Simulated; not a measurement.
# Stack of 2H-WS2 under Ta2CF2 MXene, upper layer turned by 180° in a perpendicular field

Wanted: the out-of-plane response of the stack of 2H-WS2 under Ta2CF2 MXene, upper layer turned by 180°. A positive field points along +c.

Program: an electronic-structure code. Level of theory: plane-wave DFT, PBE-D3(BJ), built-in PAW, in the first sound run; inputs show where later runs differ. Results are calculated unless marked as measured.

Report form: the programs' logs are mostly left out.

### 1. Set-up

The cell holds 8 atoms: 2 S, 1 W, 2 F, 2 Ta and 1 C. Its edges and angles: a = 3.203 Å, b = 3.203 Å, c = 52.611 Å, α = 90.0°, β = 90.0°, γ = 120.0°. Regions: layer 1: 2H-WS2, 3 atoms (2 S and 1 W); layer 2: Ta2CF2 MXene, 5 atoms (2 F, 2 Ta and 1 C). Vacuum lies along c.

### 2. Relaxing the slab

The starting cell is a guess, so the in-plane lattice and the atoms are relaxed first, with the slab cut off from its images along the normal.

input.yaml reads:

```yaml
crystal:
  lattice:
    - [3.20304, 0.0, 0.0]
    - [-1.60152, 2.7739140093, 0.0]
    - [0.0, 0.0, 52.6113702662]
  atoms:
    - { symbol: S, position: [0.3333333333, 0.6666666667, 0.397252531] }
    - { symbol: W, position: [0.0, 0.0, 0.430283606] }
    - { symbol: S, position: [0.3333333333, 0.6666666667, 0.463314681] }
    - { symbol: F, position: [0.0, 0.0, 0.5174854807] }
    - { symbol: Ta, position: [0.6666666667, 0.3333333333, 0.5359216057] }
    - { symbol: C, position: [0.3333333333, 0.6666666667, 0.5601164748] }
    - { symbol: Ta, position: [0.0, 0.0, 0.5843113439] }
    - { symbol: F, position: [0.6666666667, 0.3333333333, 0.602747469] }
  periodic: [true, true, false]
kpoints:
  mp_grid: { grid: [12, 12, 1] }
hamiltonian:
  xc: pbe
  dispersion: d3bj
scf:
  occupations: { method: fermi_dirac, width: 0.05 }
  convergence: { dr2_threshold: 1.0e-09 }
relax:
  f_tol: 0.004
  max_steps: 90
  cell: {}
output:
  write_potential: true
  write_density: true
  volumetric_format: npy
```

On the command line:

```
> dft run input.yaml --threads 4 --pin off --max-ram 6144MiB --backend cpu --events-out ev --progress --plain --runs-dir out
```

Run time: 2.6 min. Hardware: 4 threads of Arm Neoverse V1, shared host; peak memory 1 GiB.

Relaxation path:

| step | energy less that of the first step (eV) | largest force component (eV/Å) | volume (Å³) |
| --- | --- | --- | --- |
| 1 | 0.0000 | 7.9679 | 467.45 |
| 2 | -2.7873 | 1.8926 | 466.02 |
| 3 | -3.1713 | 0.9068 | 455.37 |
| 4 | -3.1809 | 0.5011 | 459.56 |
| 5 | -3.1910 | 0.1185 | 459.18 |
| 6 | -3.1933 | 0.0467 | 459.27 |
| 7 | -3.1935 | 0.0072 | 458.98 |
| 8 | -3.1935 | 0.0008 | 459.02 |
| 9* | -3.1901 | 0.0009 | 459.02 |
| 10 | -3.1902 | 0.0011 | 458.89 |
| 11* | -3.1901 | 0.0011 | 458.89 |

Relaxation steps marked * repeat the geometry before them on a plane-wave basis chosen anew for their cell, so energy and pressure can jump there.

Forces are held to the 6 operations that the run works with; a distortion that breaks them can't arise in this run.

| cell as run | before | after | change |
| --- | --- | --- | --- |
| a (Å) | 3.203 | 3.174 | -0.9 % |
| b (Å) | 3.203 | 3.174 | -0.9 % |

The atoms that moved most (Å, along periodic axes as changes of fractional coordinates times the final cell, across vacuum about the mean position):

| atom | dx | dy | dz | length |
| --- | --- | --- | --- | --- |
| F4 | 0.000 | 0.000 | -0.280 | 0.280 |
| F8 | 0.000 | 0.000 | 0.234 | 0.234 |
| S1 | 0.000 | 0.000 | 0.216 | 0.216 |
| Ta7 | 0.000 | 0.000 | -0.209 | 0.209 |
| Ta5 | 0.000 | 0.000 | 0.144 | 0.144 |
| S3 | 0.000 | 0.000 | -0.122 | 0.122 |
| W2 | 0.000 | 0.000 | 0.049 | 0.049 |
| C6 | 0.000 | 0.000 | -0.031 | 0.031 |

The relaxed structure:

```cif
data_structure
_symmetry_space_group_name_H-M 'P 1'
_symmetry_Int_Tables_number 1
_cell_length_a 3.1736
_cell_length_b 3.1736
_cell_length_c 52.6114
_cell_angle_alpha 90.000
_cell_angle_beta 90.000
_cell_angle_gamma 120.000
_cell_volume 458.89
loop_
_atom_site_label
_atom_site_type_symbol
_atom_site_fract_x
_atom_site_fract_y
_atom_site_fract_z
_atom_site_occupancy
S1 S 0.33333 0.66667 0.40135 1
W2 W 0.00000 0.00000 0.43121 1
S3 S 0.33333 0.66667 0.46099 1
F4 F 0.00000 0.00000 0.51216 1
Ta5 Ta 0.66667 0.33333 0.53866 1
C6 C 0.33333 0.66667 0.55953 1
Ta7 Ta 0.00000 0.00000 0.58034 1
F8 F 0.66667 0.33333 0.60719 1
```

Numbers from this step:

- energy at zero smearing: -33928.1008 eV

The lattice constant a goes from 3.203 to 3.174 Å.

### 3. Atoms held, field 0

A sawtooth potential applies the field, turning back in the middle of the vacuum. With the dipole correction the typed value is the field outside the slab. The induced dipole is small, so the SCF threshold is tight.

The cell differs from the one that the last finished run ended in (c 52.611 → 28.829 Å).

input.yaml reads:

```yaml
crystal:
  lattice:
    - [3.1735724313, 0.0, 0.0]
    - [-1.5867862157, 2.7483943463, 0.0]
    - [0.0, 0.0, 28.8294066138]
  atoms:
    - { symbol: S, position: [0.3333333333, 0.6666666667, 0.3121812433] }
    - { symbol: W, position: [0.0, 0.0, 0.3666634704] }
    - { symbol: S, position: [0.3333333333, 0.6666666667, 0.421015936] }
    - { symbol: F, position: [0.0, 0.0, 0.5144003906] }
    - { symbol: Ta, position: [0.6666666667, 0.3333333333, 0.5627567943] }
    - { symbol: C, position: [0.3333333333, 0.6666666667, 0.600841744] }
    - { symbol: Ta, position: [0.0, 0.0, 0.6388286526] }
    - { symbol: F, position: [0.6666666667, 0.3333333333, 0.6878187567] }
kpoints:
  mp_grid: { grid: [18, 18, 1] }
  band_path:
    path: [[0, 0, 0], [0.5, 0, 0], [0.33333333, 0.33333333, 0], [0, 0, 0]]
    npoints: 16
hamiltonian:
  xc: pbe
  dispersion: d3bj
scf:
  occupations: { method: fermi_dirac, width: 0.05 }
  convergence: { dr2_threshold: 1.0e-10 }
efield:
  axis: 3
  dipole_correction: true
  ramp_position: 0.97
  ramp_width: 0.06
  amplitude: 0
output:
  dos: { projected: true, e_range: [-6, 5] }
  bader: true
  write_potential: true
  write_density: true
  volumetric_format: npy
  elf: true
```

Run time: 45 s. Hardware: 4 threads; peak memory 0.86 GiB.

Numbers from this step:

```
energy at zero smearing        : -33928.0924 eV
work function, upper face      : 3.833 eV
work function, lower face      : 3.938 eV
dipole along the normal        : 0.005071 e·Å
step between the vacuum levels : -0.1052 eV
```

Running mean over a fixed 2.7 Å (it still follows the layers) of the planar mean; the ramp of the sawtooth is left out. Electron's electrostatic potential energy less the Fermi level against z:

| z (Å) | electron's electrostatic potential energy less the Fermi level (eV) |
| --- | --- |
| 3.5 | 3.94 |
| 4.0 | 3.94 |
| 4.5 | 3.94 |
| 5.0 | 3.94 |
| 5.5 | 3.93 |
| 6.0 | 3.90 |
| 6.5 | 3.77 |
| 7.0 | 3.10 |
| 7.5 | 1.14 |
| 8.0 | -1.34 |
| 8.5 | -3.67 |
| 9.0 | -6.97 |
| 9.5 | -10.8 |
| 10.0 | -12.5 |
| 10.5 | -12.5 |
| 11.0 | -12.6 |
| 11.5 | -11.6 |
| 12.0 | -8.13 |
| 12.5 | -4.54 |
| 13.0 | -2.45 |
| 13.5 | -1.47 |
| 14.0 | -1.31 |
| 14.5 | -3.08 |
| 15.0 | -6.90 |
| 15.5 | -10.3 |
| 16.0 | -12.4 |
| 16.5 | -13.5 |
| 17.0 | -15.0 |
| 17.5 | -15.4 |
| 18.0 | -13.8 |
| 18.5 | -12.7 |
| 19.0 | -11.0 |
| 19.5 | -7.91 |
| 20.0 | -3.84 |
| 20.5 | -0.684 |
| 21.0 | 1.39 |
| 21.5 | 3.13 |
| 22.0 | 3.75 |
| 22.5 | 3.82 |
| 23.0 | 3.83 |
| 23.5 | 3.83 |
| 24.0 | 3.83 |
| 24.5 | 3.83 |
| 25.0 | 3.83 |
| 25.5 | 3.83 |

The density of states has structure finer than the step of the table below, so its rows give means over 0.2 eV, whole bins alone (the curve runs from -6 to 1 eV). Peaks (eV: height): -5.86: 8.36, -5.75: 8.87, -5.23: 18.2, -5.15: 15.1, -3.93: 7.42, -3.41: 4.67, 0.78: 12.0.

Table of density of states by energy, zero at the Fermi level; means over each step:

| energy (eV) | density of states (states/eV a cell) |
| --- | --- |
| -5.8 | 5.70 |
| -5.6 | 4.12 |
| -5.4 | 7.01 |
| -5.2 | 12.2 |
| -5.0 | 2.79 |
| -4.8 | 1.64 |
| -4.6 | 1.64 |
| -4.4 | 1.83 |
| -4.2 | 1.43 |
| -4.0 | 4.99 |
| -3.8 | 4.56 |
| -3.6 | 2.60 |
| -3.4 | 3.48 |
| -3.2 | 3.38 |
| -3.0 | 2.02 |
| -2.8 | 2.86 |
| -2.6 | 4.26 |
| -2.4 | 3.05 |
| -2.2 | 2.23 |
| -2.0 | 1.47 |
| -1.8 | 0.905 |
| -1.6 | 1.58 |
| -1.4 | 1.61 |
| -1.2 | 1.000 |
| -1.0 | 0.847 |
| -0.8 | 0.971 |
| -0.6 | 1.45 |
| -0.4 | 1.22 |
| -0.2 | 1.11 |
| 0.0 | 1.03 |
| 0.2 | 1.83 |
| 0.4 | 3.29 |
| 0.6 | 3.93 |
| 0.8 | 6.57 |

Projected DOS per atom over height of the atomic layer and energy from the Fermi level. Layers: S W S F Ta C Ta F from below.

Ten even steps from '_' (0.00 states/eV) to '@' (2.88 states/eV), each cell a mean:
```
::@@::__--__--__
..++..__..__..__
__..____..__..__
________..__..__
________..__..__
________..__..__
________..__..__
________::__::__
________..__..__
__::____________
__==____..__..__
..**..__..__..__
......__..__..__
--..--__..__..__
--..--__________
++--++__________
..::..__________
..::..__________
..::..__________
++==++__--@@--__
......__::**::__
........::++::..
```
Columns: height of the atomic layer (Å) from 9 to 19.8 (not evenly spaced); rows upwards: energy from the Fermi level (eV) from -5.96 to 0.97.

Electronic bands along the path, in eV, zero at the Fermi level:

| point | band 32 | band 33 | band 34 | band 35 | band 36 | band 37 | band 38 | band 39 |
| --- | --- | --- | --- | --- | --- | --- | --- | --- |
| Γ | -3.39 | -1.82 | -1.75 | -1.75 | -0.67 | 0.67 | 1.13 | 1.13 |
| halfway | -3.43 | -3.12 | -2.65 | -0.41 | -0.33 | 0.49 | 0.79 | 0.84 |
| M | -3.91 | -3.03 | -2.71 | 1.11 | 1.45 | 1.60 | 1.71 | 1.81 |
| halfway | -3.94 | -2.93 | -2.21 | 0.14 | 0.79 | 0.91 | 1.79 | 1.84 |
| K | -4.17 | -1.78 | -1.19 | -0.66 | -0.63 | 0.08 | 1.53 | 1.95 |
| halfway | -3.15 | -2.65 | -2.45 | -1.73 | 0.24 | 0.82 | 1.03 | 1.18 |
| Γ | -3.39 | -1.82 | -1.75 | -1.75 | -0.67 | 0.67 | 1.13 | 1.13 |

Electrostatic potential energy in the ca plane at fractional y = 1.000, with atoms of W and F and Ta within 0.2 Å of it. With pseudopotentials it is smooth inside the atoms' cores, unlike the true potential.

Values in eV, 5 rows by 16 columns, each cell a mean:
```
  8   8   8   8   8   8   7   3 -32 -34   2   7  -2 -22   2  -1
  8   8   8   8   8   8   6   1  -6  -7   0   6   7   2  -7  -1
  8   8   8   8   8   8   5  -3   1   1  -3   5   7   1 -13  -4
  8   8   8   8   8   8   7   2 -14 -15   2   6   6  -1  -3   0
  8   8   8   8   8   8   7   3 -36 -37   2   7  -6 -31   3  -2
```
Columns run along c (16.0 Å, from fractional 0.06 to 0.62 of the cell; values clipped at the 3rd and 97th percentile), rows up along a (3.2 Å). Atoms in or near the plane, at fractional coordinates: W at (0.37, 0.00), F at (0.51, 0.00).

Valence density in the ca plane at fractional y = 1.000, with atoms of W and F and Ta within 0.2 Å of it. It is the smooth field of the valence electrons, not physical close to the nuclei.

Ten steps, logarithmic in the rise over the least value, from '0' (0 e/Å³) to '9' (11 e/Å³), each cell a mean:
```
00000000112368886321100258963222357887410000
00000000122346764322100135542223335665211000
00000001233333333333210011222333333332221100
00000001234332223343210000123444433222232100
00000001233332233333210001123444433322222100
00000001223334543332110023332233334553211000
00000000112357875321100147753222346776310000
00000000012368886321000269974222357777410000
```
Columns run along c (16.0 Å, from fractional 0.19 to 0.75 of the cell), rows up along a (3.2 Å). Atoms in or near the plane, at fractional coordinates: W at (0.37, 0.00), F at (0.51, 0.00), Ta at (0.64, 0.00).

ELF in the ca plane at fractional y = 1.000, with atoms of W and F and Ta within 0.2 Å of it. It is the smooth field of the valence electrons, not physical close to the nuclei.

Ten even steps from '0' (0.00) to '9' (0.81), each cell a mean:
```
00012238658422100189898213326747720000000000
01245534774355420048984113433687311100000000
24788863223688862002321122465321124420000000
47999985435799985000001442477531246531000000
36899974334799984000101332476421145531000000
12567743443477641025752112453354112210000000
00123336886333210169996213434788510000000000
00002248328522100289688313327616830000000000
```
Columns run along c (16.0 Å, from fractional 0.26 to 0.82 of the cell), rows up along a (3.2 Å). Atoms in or near the plane, at fractional coordinates: W at (0.37, 0.00), F at (0.51, 0.00), Ta at (0.64, 0.00).

The work function of the upper face is 3.83 eV.

### 4. Single point, field 0.1 V/Å

input.yaml: that of step 3 with these lines changed.

```diff
@@ -30,6 +30,4 @@
   ramp_width: 0.06
-  amplitude: 0
+  amplitude: 0.1
 output:
-  dos: { projected: true, e_range: [-6, 5] }
-  bader: true
   write_potential: true
@@ -37,2 +35 @@
   volumetric_format: npy
-  elf: true
```

Elapsed: 29 s, on 4 threads; peak memory 0.84 GiB.

The dipole is 0.0607 e·Å, 0.0557 e·Å from its value without field.

### 5. Atoms held, field -0.1 V/Å

input.yaml: that of step 4 with these lines changed.

```diff
@@ -30,3 +30,3 @@
   ramp_width: 0.06
-  amplitude: 0.1
+  amplitude: -0.1
 output:
```

The job ended after 26 s (4 threads; peak memory 0.83 GiB).

The dipole is -0.0493 e·Å, -0.0544 e·Å from its value without field.

### 6. Atoms held, field 0.2 V/Å

input.yaml: that of step 5 with these lines changed.

```diff
@@ -30,3 +30,3 @@
   ramp_width: 0.06
-  amplitude: -0.1
+  amplitude: 0.2
 output:
```

It took 30 s on 4 threads; peak memory 0.83 GiB; 1.9 min of CPU time.

The dipole is 0.117 e·Å, 0.112 e·Å from its value without field.

### 7. Single point, field -0.2 V/Å

input.yaml: that of step 6 with these lines changed.

```diff
@@ -30,3 +30,3 @@
   ramp_width: 0.06
-  amplitude: 0.2
+  amplitude: -0.2
 output:
```

The job ended after 27 s (4 threads; peak memory 0.83 GiB; 1.7 min of CPU time).

The dipole is -0.101 e·Å, -0.106 e·Å from its value without field.

### 8. Single point, field 0.35 V/Å

input.yaml: that of step 7 with these lines changed.

```diff
@@ -30,4 +30,6 @@
   ramp_width: 0.06
-  amplitude: -0.2
+  amplitude: 0.35
 output:
+  dos: { projected: true, e_range: [-6, 5] }
+  bader: true
   write_potential: true
@@ -35 +37,2 @@
   volumetric_format: npy
+  elf: true
```

Wall time 47 s (4 threads); peak memory 0.85 GiB.

The dipole is 0.202 e·Å, 0.197 e·Å from its value without field.

### 9. Response, atoms held

This step: plane-wave DFT, PBE-D3(BJ), built-in PAW; response to a field along the normal, atoms held.

The dipoles give the slope, and the difference of two potentials shows where the field is screened.

This step gave:

```
equivalent conductor thickness p/(ε₀AE) : 11.41 Å
distance between the outer atoms        : 10.83 Å
```

Table of dipole of the cell by applied field:

| applied field (V/Å) | dipole of the cell (e·Å) |
| --- | --- |
| -0.200 | -0.101 |
| -0.100 | -0.0493 |
| 0.000 | 0.00507 |
| 0.100 | 0.0607 |
| 0.200 | 0.117 |
| 0.350 | 0.202 |

Local field over the applied field, running mean. From the potentials at -0.1 and 0.1 V/Å; running mean over 2.5 Å. The local field over applied field by z:

| z (Å) | local field over applied field |
| --- | --- |
| 4.5 | 0.999 |
| 5.0 | 0.997 |
| 5.5 | 0.990 |
| 6.0 | 0.971 |
| 6.5 | 0.923 |
| 7.0 | 0.822 |
| 7.5 | 0.669 |
| 8.0 | 0.496 |
| 8.5 | 0.321 |
| 9.0 | 0.180 |
| 9.5 | 0.0929 |
| 10.0 | 0.0501 |
| 10.5 | 0.0307 |
| 11.0 | 0.0292 |
| 11.5 | 0.0310 |
| 12.0 | 0.0477 |
| 12.5 | 0.0890 |
| 13.0 | 0.132 |
| 13.5 | 0.160 |
| 14.0 | 0.171 |
| 14.5 | 0.159 |
| 15.0 | 0.124 |
| 15.5 | 0.0815 |
| 16.0 | 0.0436 |
| 16.5 | 0.0140 |
| 17.0 | -2.5e-4 |
| 17.5 | 0.0122 |
| 18.0 | 0.0535 |
| 18.5 | 0.119 |
| 19.0 | 0.215 |
| 19.5 | 0.349 |
| 20.0 | 0.504 |
| 20.5 | 0.654 |
| 21.0 | 0.792 |
| 21.5 | 0.902 |
| 22.0 | 0.966 |
| 22.5 | 0.990 |
| 23.0 | 0.997 |
| 23.5 | 0.999 |
| 24.0 | 1.000 |
| 24.5 | 1.000 |

Electrons, planar mean, per unit field. Induced electron density against z:

z (Å), induced electron density (e/Å³ per V/Å) and a bar from the least value:
```
      4.5    0.00000 ##############
      5.0    0.00001 ##############
      5.5    0.00004 ##############
      6.0    0.00013 ###############
      6.5    0.00037 ################
      7.0    0.00099 ##################
      7.5    0.00230 ########################
      8.0    0.00358 ##############################
      8.5    0.00202 #######################
      9.0    0.00100 ##################
      9.5    0.00031 ###############
     10.0   -0.00066 ###########
     10.5    0.00093 ##################
     11.0   -0.00003 ##############
     11.5    0.00000 ##############
     12.0   -0.00037 ############
     12.5   -0.00054 ############
     13.0   -0.00112 #########
     13.5   -0.00054 ############
     14.0    0.00046 ################
     14.5    0.00061 #################
     15.0    0.00065 #################
     15.5    0.00031 ###############
     16.0    0.00046 ################
     16.5    0.00028 ###############
     17.0    0.00046 ################
     17.5   -0.00029 #############
     18.0   -0.00054 ############
     18.5   -0.00152 #######
     19.0   -0.00095 ##########
     19.5   -0.00135 ########
     20.0   -0.00148 #######
     20.5   -0.00314 
     21.0   -0.00144 ########
     21.5   -0.00046 ############
     22.0   -0.00013 #############
     22.5   -0.00004 ##############
     23.0   -0.00001 ##############
     23.5    0.00000 ##############
     24.0    0.00000 ##############
     24.5    0.00000 ##############
```

By hand: between -0.1 and 0.1 V/Å the dipole changes by 0.1100 e·Å, a slope of 0.5501 e·Å²/V. A perfect conductor of thickness t has p = ε₀AEt, so t = 180.95 × 0.5501 / 8.722 = 11.41 Å (e/ε₀ = 180.95 V·Å, A in Å²).

The induced dipole is that of a conductor 11.41 Å thick.

### 10. With spin-orbit coupling, k-mesh 12×12×1

This step: plane-wave DFT, PBE, fully relativistic PAW with spin-orbit coupling.

Heavy atoms split their bands by spin-orbit coupling, so this run uses fully relativistic files and two-component states.

input.yaml: that of step 8 with these lines changed.

```diff
@@ -15,3 +15,3 @@
 kpoints:
-  mp_grid: { grid: [18, 18, 1] }
+  mp_grid: { grid: [12, 12, 1] }
   band_path:
@@ -21,6 +21,9 @@
   xc: pbe
-  dispersion: d3bj
+  pseudopotentials: { kind: paw_fr }
+magnetization:
+  noncollinear: true
+  spin_orbit: true
 scf:
   occupations: { method: fermi_dirac, width: 0.05 }
-  convergence: { dr2_threshold: 1.0e-10 }
+  convergence: { dr2_threshold: 1.0e-09 }
 efield:
@@ -30,6 +33,4 @@
   ramp_width: 0.06
-  amplitude: 0.35
+  amplitude: 0
 output:
-  dos: { projected: true, e_range: [-6, 5] }
-  bader: true
   write_potential: true
@@ -37,2 +38 @@
   volumetric_format: npy
-  elf: true
```

It took 2.4 min on 4 threads; peak memory 2.3 GiB.

Numbers from this step:

- energy at zero smearing: -33995.5298 eV
- work function, upper face: 3.846 eV
- work function, lower face: 3.999 eV
- dipole along the normal: 0.007379 e·Å
- step between the vacuum levels: -0.1531 eV

[end of part 1 of 2]

[Logs are printed without paths, hosts, clocks, repeated set-up lines and the standing remarks that a program may print on its own settings, such as how far it seeks lower states.]

[Hosts, paths, dates, database ids (printed as entryN), source tags and the programs' standing remarks are cut or masked in the printed files.]

[Maps of the electrostatic potential energy from the program leave out the sawtooth potential of an applied field or a dipole correction, so their vacuum need not be flat; planar profiles and work functions include it.]
